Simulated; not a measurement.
GdP (PbO-type structure): what the numbers say

Computed with an electronic-structure code (plane waves, PAW, 420 eV cutoff): PBE, scalar-relativistic, collinear spin, Γ-centred 8×8×10 mesh, 0.05 eV Gaussian smearing; PAW files: the program's generated set soft_2.

This is a trial structure: such lanthanide and actinide compounds mostly take the rock-salt structure.

The relaxed structure (symmetry read at 0.01 Å). It takes space group P4/nmm (No. 129, tetragonal). Conventional cell: a = 5.033 Å, b = 5.033 Å, c = 3.491 Å, α = 90.00°, β = 90.00°, γ = 90.00°. Gd (site symmetry 4mm) has 4 P at 2.82 Å as nearest neighbours. Around P (site symmetry -4m2) lie 4 Gd at 2.82 Å. (Neighbours are counted to 15 % beyond the shortest distance.)

Results at this level of theory:

| Item | Value |
| --- | --- |
| Volume | 22.11 Å³/atom |
| Band gap | zero (metallic) |
| Density of states at the Fermi level | about 0.1 states/(eV·atom) |
| Magnetic state | ferromagnetic |
| Site spin moments | Gd 6.91; P -0.06 μB |
| Spin moment of the cell | 14.02 μB |
| Bader charges | Gd 1.48; P -1.48 e |
| f electrons (orthogonalised atomic orbitals) | Gd 7.17 |
| Formation energy from the elements (0 K, uncorrected) | -1.19 eV/atom |
| Bulk modulus (Birch–Murnaghan) | 54 GPa |

Formal charges Gd³⁺, P³⁻ leave Gd³⁺ with an open 4f⁷ shell. The run still finds no gap: within 0.1 eV of the Fermi level the projected states are 48 % Gd 5d, 37 % P 3p, 11 % Gd 4f.

Question: What moment should the f shell carry?

Answer: Hund's first rule gives Gd³⁺ with 7 f electrons 7 unpaired spins, a spin moment of 7 μB; the run has 6.91 μB on Gd (atomic spheres) and 7.17 f electrons on orthogonalised orbitals. The moment is close to the ion's, so in this run the shell is localised and nearly fully polarised.

Bader charges against formal ones: Gd +1.48 (+3), P −1.48 (−3). The cations give up 49 % of the formal charge; Bader charges stay under formal ones because the anions' density reaches into the cations' basins, the more so the higher the formal charge and the softer the anion.

Question: How stiff is it, in energy terms?

Answer: B0·V0 = 54.4 GPa × 22.12 Å³ = 7.51 eV/atom sets the scale: near the minimum ΔE ≈ ½ B0 V0 x², with x = V/V0 − 1, and a pressure of 0.5 GPa squeezes the volume by about 1 %. At the ends of the curve: x = −4.0 % predicts 6.1 meV/atom and the run gives 6.5; x = +4.0 % predicts 5.9 meV/atom and the run gives 5.5. Compression costs more and expansion less than the parabola says, since the crystal stiffens as it shrinks; B0′ measures that.

Exchange splits the half-filled 4f shell away from the Fermi level; the metal comes from a small overlap of other bands, which can be the functional's gap error. For elements this heavy, spin–orbit coupling would shift levels and gaps; it isn't included here. The run wasn't fully tested for a lower electronic state. Site moments are of spin, integrated over atomic spheres. The moments were started parallel, and the real magnetic order may be another.

Timing: 5 of the runs behind this (inputs of 4 atoms) took 81 s to 1.7 min of wall time each (median 88 s), on 2 threads of Arm Neoverse V2. Launch command: `dft run input.yaml --threads 2 --pin off --max-ram 2662MiB --backend cpu --events-out ev --progress --plain --runs-dir out`. The hosts were shared with other jobs. The program was a development build.
